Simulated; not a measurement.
Start of a relaxation of Si4Ge:

```cif
data_structure
_symmetry_space_group_name_H-M 'R-3m:H'
_symmetry_Int_Tables_number 166
_cell_length_a 3.8700
_cell_length_b 3.8700
_cell_length_c 47.4000
_cell_angle_alpha 90.000
_cell_angle_beta 90.000
_cell_angle_gamma 120.000
_cell_volume 614.80
loop_
_atom_site_label
_atom_site_type_symbol
_atom_site_symmetry_multiplicity
_atom_site_Wyckoff_symbol
_atom_site_fract_x
_atom_site_fract_y
_atom_site_fract_z
_atom_site_occupancy
Si1 Si 6 c 0.00000 0.00000 0.22500 1
Si2 Si 6 c 0.33333 0.66667 0.24167 1
Si3 Si 6 c 0.33333 0.66667 0.29167 1
Si4 Si 6 c 0.00000 0.00000 0.17500 1
Ge1 Ge 6 c 0.66667 0.33333 0.30833 1
```

These are results of an electronic-structure code, DFT PBE, scalar-relativistic, plane waves, PAW, not measurements. Cutoff 420 eV, Gaussian smearing, Γ-centred meshes. Cell and atoms relax first on a coarse mesh, the cell is then made exact in the group found at 0.06 to 0.08 Å, and last on a converged mesh; the steps can't lower the symmetry of their start. No spin polarisation.

A guess keeps its type if space group and coordination stay and the shape of the cell changes little (axis ratios within about 15 %, angles within 6°); the volume may change.

**Question.** Does this structure survive the relaxation?

**Answer.** It keeps its type. The symmetry stays R-3m (No. 166). The volume per atom grows by 2.7 %, from 20.5 to 21.0 Å³. The shortest distance goes from 2.37 Å (Si–Ge, Ge–Ge and Si–Si) to 2.36 Å (Si–Si). The ratio c/a of the conventional cell changes by a factor of 1.00. Counting neighbours within 15 % of an atom's shortest distance, the start has Ge 4, Si 4 and the end Ge 4, Si 4.

The last run used a 12×12×12 mesh for its 10-atom cell and Gaussian smearing of 0.02 eV. A later test with randomly moved atoms came back to the same energy, though modes that don't fit the test's cell weren't probed.

Timing: 3 of the runs behind this (PBE cell relaxation; inputs of 10 atoms) took 13 s to 1.9 min of wall time each, on one thread of AMD EPYC 9R45 (Zen 5). Launch command: `dft run input.yaml --threads 1 --pin off --max-ram 2560MiB --backend cpu --events-out ev --progress --plain --runs-dir out`. The hosts were shared, so the times are rough. The program was a development build.
